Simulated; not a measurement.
## Lattice dynamics at Γ of CdF2 (fluorite sites, Fm-3m)

Perturbation theory with PBEsol in a PAW code on the PBEsol cell, ground state and force constants on a 6×6×6 mesh. Simulation only: spin-unpolarised, and no claim that this is the phase found in nature.

It is cubic, Fm-3m (No. 225); conventional cell a = 5.384 Å, 13.01 Å³ an atom. Cd has 8 F at 2.33 Å; F has 4 Cd at 2.33 Å.

```
Cd F
1.0
     0.00000    2.69208    2.69208
     2.69208    0.00000    2.69208
     2.69208    2.69208    0.00000
Cd F
1 2
Direct
  0.00000 0.00000 0.00000
  0.75000 0.75000 0.75000
  0.25000 0.25000 0.25000
```

Optical modes without the longitudinal term:

| ω (cm⁻¹) | degeneracy | IR intensity, summed over the level ((D/Å)²/amu) |
| --- | --- | --- |
| 215 | 3 | 14.86 |
| 301 | 3 | 0.00 |

The zone-centre optical frequencies run from 215 to 301 cm⁻¹, none imaginary (the rest of the zone wasn't tested). With the long-range field the highest mode reaches 373 cm⁻¹. Of the real levels 1 is infrared active, the strongest at 215 cm⁻¹.

The electronic dielectric tensor ε∞ is 2.91 in all directions. With the ions relaxed, ε⁰ is 8.8 in all directions. Born charges, averaged over directions: Cd +2.47, F -1.23 e.

With one polar mode in a cubic crystal the Lyddane-Sachs-Teller relation applies: (ω_LO/ω_TO)² = (373.0/214.8)² = 3.016, and ε⁰/ε∞ = 8.782/2.912 = 3.016. The refractive index √ε∞ is 1.71.

For comparison, on the r2SCAN cell the mean ε∞ is 2.65 with r2SCAN (ground state on 6×6×6; least gap 3.79 eV).

Spin-orbit coupling is left out.

Time and hardware: 7 timed runs behind this took 1.4 to 39 s of wall time each (median 6.5 s), on 2 threads of AMD EPYC 7R13 (Zen 3). Of these: PBE band structure (3 atoms), 1.4 s; r2SCAN single point (3 atoms), 2.1 s; PBEsol relaxation (3 atoms), 4.1 s; r2SCAN relaxation (3 atoms), 6.5 s; PBE relaxation (3 atoms), 7.9 s; PBEsol phonon run, 23 s. The times give a sense of scale, and aren't a controlled comparison. The hosts were shared with other jobs. The program was a development build.
